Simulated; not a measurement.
The elements of this relaxed trial sheet are hidden behind letters. Only a and b repeat, and vacuum parts the sheet from its images along c.

```
lattice vectors (Å)
   3.6280    0.0000    0.0000
   0.0000    3.6280    0.0000
   0.0000    0.0000   32.9360
fractional positions
X 0.0000 0.0000 0.2884
Z 0.0000 0.0000 0.3402
Z 0.0000 0.0000 0.2366
```

Computed with DFT PBE, scalar-relativistic, plane waves, PAW. Plane waves to 420 eV, a 14×14×1 mesh through Γ for the 3-atom cell and 0.10 eV Gaussian smearing; collinear spin.

| Item | Value |
| --- | --- |
| Layer group | p4/mmm (No. 61) |
| In-plane cell | a = 3.628 Å, b = 3.628 Å, γ = 90.0° |
| Area per atom | 4.39 Å² |
| Thickness between the outermost nuclei | 3.41 Å |
| Formation energy | −0.31 eV/atom |
| Gap on the 14×14×1 mesh of the 3-atom cell | 0 eV (a metal) |
| Net moment per atom | 0.09 μB |

Energies are uncorrected and count from the elements' standard states at the same level.

Question: X is a d-block element of period 4 and Z is a p-block element of period 2. Which elements are they?

Answer: X = Ti, Z = O, so the formula is TiO2. Ti at height 1.71 Å has 2 O at 1.71 Å; O at height 3.41 Å has 1 Ti at 1.71 Å. Other elements may fit the hints; this set was computed.

In such compounds of Ti a zero gap at this level may well be an artefact, since no Hubbard U is applied. Another magnetic order may lie lower. Symmetry constrained the relaxation, so the result can be a saddle point.

Wall times with 3 atoms in the input, where recorded: PBE single point, 21 s; PBE cell relaxation (2 runs), 2.1 to 6.4 min each. They ran on one thread of AMD EPYC 7R43 (Zen 3). Launch command: `dft run input.yaml --threads 1 --pin off --max-ram 2048MiB --backend cpu --events-out ev --progress --plain --runs-dir out`. Each time covers all that its run computed. The hosts were shared with other jobs. The program was a development build.
